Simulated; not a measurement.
Level of theory: DFT PBE, scalar-relativistic, plane waves, PAW. All cells share a 420 eV cutoff and Γ-centred k meshes spaced about 0.3 Å⁻¹ or finer (0.25 for metals, 2π included). No spin polarisation in the final relaxations.

Temperature and zero-point effects are left out. All come from trial cells, and lower structures may exist.

**Question.** Which of these relaxed structures of Hf2Pd2Se2Br2O3 is the lowest in energy?
A.

Space group Cm (No. 8). a = 7.514 Å, b = 7.952 Å, c = 8.630 Å, α = 90.00°, β = 94.73°, γ = 90.00°
```tsv
atom	site	symmetry	x	y	z
Hf	4b	1	0.6044	0.7630	0.6852
Pd	2a	m	0.1556	0.0000	0.1725
Pd	2a	m	0.8176	0.0000	0.2813
Se	2a	m	0.1070	0.0000	0.8805
Se	2a	m	0.0902	0.0000	0.4453
Br	4b	1	0.4078	0.7837	0.1884
O	2a	m	0.6103	0.0000	0.7496
O	4b	1	0.3474	0.2490	0.6117
```

B.

Space group P1 (No. 1). a = 5.761 Å, b = 5.870 Å, c = 6.872 Å, α = 96.27°, β = 102.51°, γ = 95.11°
```json
{"atom": "Hf", "site": "1a", "symmetry": "1", "x": "0.7454", "y": "0.3960", "z": "0.3499"}
{"atom": "Hf", "site": "1a", "symmetry": "1", "x": "0.2876", "y": "0.4532", "z": "0.5940"}
{"atom": "Pd", "site": "1a", "symmetry": "1", "x": "0.9085", "y": "0.1329", "z": "0.8485"}
{"atom": "Pd", "site": "1a", "symmetry": "1", "x": "0.2525", "y": "0.9032", "z": "0.3587"}
{"atom": "Se", "site": "1a", "symmetry": "1", "x": "0.6347", "y": "0.4036", "z": "0.9372"}
{"atom": "Se", "site": "1a", "symmetry": "1", "x": "0.6260", "y": "0.7817", "z": "0.5302"}
{"atom": "Br", "site": "1a", "symmetry": "1", "x": "0.8527", "y": "0.9909", "z": "0.1535"}
{"atom": "Br", "site": "1a", "symmetry": "1", "x": "0.2253", "y": "0.8208", "z": "0.8622"}
{"atom": "O", "site": "1a", "symmetry": "1", "x": "0.9604", "y": "0.2892", "z": "0.5903"}
{"atom": "O", "site": "1a", "symmetry": "1", "x": "0.4323", "y": "0.2452", "z": "0.4086"}
{"atom": "O", "site": "1a", "symmetry": "1", "x": "0.0746", "y": "0.5831", "z": "0.3668"}
```

C.

Space group Cm (No. 8). a = 15.354 Å, b = 3.419 Å, c = 13.208 Å, α = 90.00°, β = 107.63°, γ = 90.00°
| atom | site | symmetry | x | y | z |
| --- | --- | --- | --- | --- | --- |
| Hf | 2a | m | 0.4451 | 0.5000 | 0.0614 |
| Hf | 2a | m | 0.1063 | 0.5000 | 0.2831 |
| Pd | 2a | m | 0.1792 | 0.0000 | 0.5096 |
| Pd | 2a | m | 0.3229 | 0.0000 | 0.7431 |
| Se | 2a | m | 0.4223 | 0.5000 | 0.8457 |
| Se | 2a | m | 0.2899 | 0.5000 | 0.5880 |
| Br | 2a | m | 0.0865 | 0.5000 | 0.0452 |
| Br | 2a | m | 0.2460 | 0.0000 | 0.2865 |
| O | 2a | m | 0.0970 | 0.5000 | 0.4213 |
| O | 2a | m | 0.3855 | 0.0000 | 0.0730 |
| O | 2a | m | 0.0309 | 0.0000 | 0.2217 |

D.

Space group Immm (No. 71). a = 3.785 Å, b = 5.344 Å, c = 24.568 Å, α = 90.00°, β = 90.00°, γ = 90.00°
```tsv
atom	site	symmetry	x	y	z
Hf	4i	mm2	0.0000	0.0000	0.9210
Pd	4i	mm2	0.0000	0.0000	0.6833
Se	4j	mm2	0.5000	0.0000	0.6178
Br	4i	mm2	0.0000	0.0000	0.7866
O	4j	mm2	0.5000	0.0000	0.9012
O	2a	mmm	0.0000	0.0000	0.0000
```

**Answer.** C. It has space group Cm (No. 8); the next, B, with space group P1 (No. 1), lies 146 meV/atom higher. Counting Br, O or Se atoms around Hf and Pd (for each partner element, those within 1.25 times its shortest distance or 1.15 times the sum of covalent radii, where it is the nearest in units of that sum or under 1.3; a plus sign parts groups by distance over the sum of covalent radii; a slash parts the counts of unlike sites), the lowest has Hf 6, Pd 2+2/4 and the next has Hf 6, Pd 4/5.

Weakly bound directions are ill-defined at this level, which has no dispersion term (Cm at 30.0 Å³/atom), and this can change margins and order among such cells. These runs have no spin–orbit coupling, which can matter for Hf. Cells relaxed within their symmetry can be saddle points. Some structure types and database cells were kept out of the candidates from the start, so a known form may be missing.

Timing: 8 of the runs behind this (PBE cell relaxation; inputs of 11 atoms) took 15 s to 29 min of wall time each (median 5.2 min), on 1 to 16 threads of Intel Xeon 6975P-C (Granite Rapids). Launch command of the longest: `dft run input.yaml --threads 1 --pin off --max-ram 2816MiB --backend cpu --events-out ev --progress --plain --runs-dir out`. The hosts were shared with other jobs. The program was a development build.
